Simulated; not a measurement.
Runs of the program on MnBr2. All rows change the cell; the cell of one of them follows. The structure is monoclinic, space group C2/m (No. 12). The conventional cell has a = 7.026 Å, b = 4.307 Å, c = 4.954 Å, α = 90.00°, β = 90.04°, γ = 90.00°. Around Mn (site symmetry 2/m) lie 6 Br at 2.62 to 2.90 Å. Br (site symmetry m) has 3 Mn at 2.62 to 2.90 Å as nearest neighbours. The cell comes from a database or a generator and needn't be the stable form of this composition.

```csv
level,spin,U,k mesh,gap on the mesh (eV),pressure (GPa),moment (μB),largest force (eV/Å)
PBEsol+U,"collinear, antiferromagnetic start",Mn d U = 4 eV,5 × 5 × 2,2.48,0.1,0.00,1.23
PBEsol+U,"collinear, ferrimagnetic start",Mn d U = 4 eV,3 × 5 × 4,2.07,0.1,0.00,1.23
PBEsol+U,"collinear, ferrimagnetic start",Mn d U = 7 eV,5 × 5 × 2,2.50,1.2,0.00,1.16
PBE+U,"collinear, antiferromagnetic start",Mn d U = 3 eV,3 × 5 × 4,(c),(a),0.00,1.27
PBE+U,"collinear, ferrimagnetic start",Mn d U = 8 eV,5 × 5 × 2,2.64,(b),0.00,1.16
```

Alike in all rows: task single point; potentials or basis built-in PAW; cell another cell of the same crystal, with 6 atoms; cutoff (eV) 420; smearing gaussian 0.05 eV.

Fill in the values left out.

(a) 2.4; (b) 4.2; (c) 2.11.

Caveats: the magnetic or orbital state may not be the lowest; odd divisions of the mesh miss points on the zone boundary, where band edges often lie, so the gap on the mesh can be too wide; forces of over 1 eV/Å show positions far from the minimum, so gaps and moduli don't describe the material at rest; the PAW data sets come from PBE, with cores solved anew for the run's functional, which leaves a small shift of forces and pressure (some runs).

A k mesh can miss the band edges, and the runs leave out spin-orbit coupling on Br.

Not every run made on this cell is shown here.

Wall time of the runs with 6 atoms in the input: PBE+U single point (2 runs), 7.3 to 8.7 s each; PBEsol+U single point (3 runs), 5.6 to 9.2 s each. They ran on 2 threads of Intel Xeon Platinum 8488C (Sapphire Rapids). Launch command: `dft run input.yaml --threads 2 --pin off --max-ram 5632MiB --backend cpu --events-out ev --progress --plain --runs-dir out`. The times give a sense of scale, and aren't a controlled comparison. The hosts were shared with other jobs. The program was a development build.
